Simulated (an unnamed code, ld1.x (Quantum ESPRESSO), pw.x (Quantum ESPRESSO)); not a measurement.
## From atom to crystal: ultrasoft potential for lithium (Li)

```
Element                 : lithium (Li)
Generator               : ld1.x (Quantum ESPRESSO) 7.5
Type                    : ultrasoft
Functional              : PBE
Relativity              : scalar-relativistic
Frozen core             : [He]
Valence charge          : 1
Reference configuration : 2s0.5 2p0.5
Partial waves           : 2s (bound): rcut 2.70, rcutus 3.00 bohr; 2s channel at 1.35 Ry: rcut 2.70, rcutus 3.00 bohr; 2p (bound): rcut 3.50, rcutus 4.30 bohr; 2p channel at 0.85 Ry: rcut 3.50, rcutus 4.30 bohr; 3d channel at 0.15 Ry: rcut 3.70, rcutus 4.65 bohr; 3d channel at 2.75 Ry: rcut 3.70, rcutus 4.65 bohr
Local potential         : all-electron potential smoothed inside 2.60 bohr (lloc = -1)
Core correction         : Bessel-smoothed model core inside 2.15 bohr
Augmentation charge     : PSQ, inside the norm-conserving radii
```

Atomic tests: cutoffs needed: 6 Ry and 6 Ry (the cutoffs (Ry, on a coarse ladder) from which the occupation-weighted sum of valence levels, in a spherical-Bessel basis at the reference potential, stays within 10 and 1 mRy of its value at 400 Ry); ghost test: no extra level below or beside the all-electron valence levels (s, p, d, f tested) (spherical-Bessel basis up to 400 Ry, 20 bohr box); largest excitation error: +2.8 meV (all-electron minus pseudo) for 2s0 2p1, out of 3 test configurations.

Crystal test: fcc Li in pw.x 7.5, no spin, 13³ k-points, Fermi–Dirac smearing 0.01 Ry, cutoffs 40/320 Ry. The reference is all-electron LAPW (unnamed code) with the same functional, mesh and smearing; V0 and B0 come from Birch–Murnaghan fits to the pressures at five volumes. Errors are pseudo minus all-electron; Δ is the rms difference of the E(V) curves that follow from these fits, minima aligned, over ±6 % about the mean V0. Mesh and smearing are coarse, so the numbers serve the comparison and aren't converged zero-temperature values; the lattice is a test structure that the element need not adopt.

All-electron: a0 = 4.329 Å (V0 = 20.28 Å³/atom), B0 = 13.7 GPa.

Task: How far does the potential miss the all-electron equation of state?

Result: mean pressure error (GPa): +0.29; a0 (Å): 4.362; a0 error (%): +0.77; B0 error (%): -9.9; Δ (meV/atom): 1.3. The largest radius (4.65 bohr) exceeds half the bond length (2.90 bohr), so the spheres overlap, which is one possible source of error among others. This is a poor potential for the solid.

```tsv
V (Å³/atom)	P all-electron (GPa)	P pseudo (GPa)
19.331	0.71	0.97
19.839	0.31	0.59
20.348	-0.05	0.25
20.857	-0.37	-0.06
21.365	-0.66	-0.35
```

Task: At the middle volume, how do free energy and pressure move when the wave cutoff is lowered (ecutrho held at 320 Ry)?

Result:

```tsv
cutoff (Ry)	shift of F (meV/atom)	shift of P (GPa)
18	+0.3	-0.01
24	+0.2	-0.00
32	+0.0	-0.00
```

The run at the middle volume (84 k-points, 7 iterations) took about 6.9 s on one core of a shared host (Neoverse-V1, 32 threads, 247 GiB, load 9).
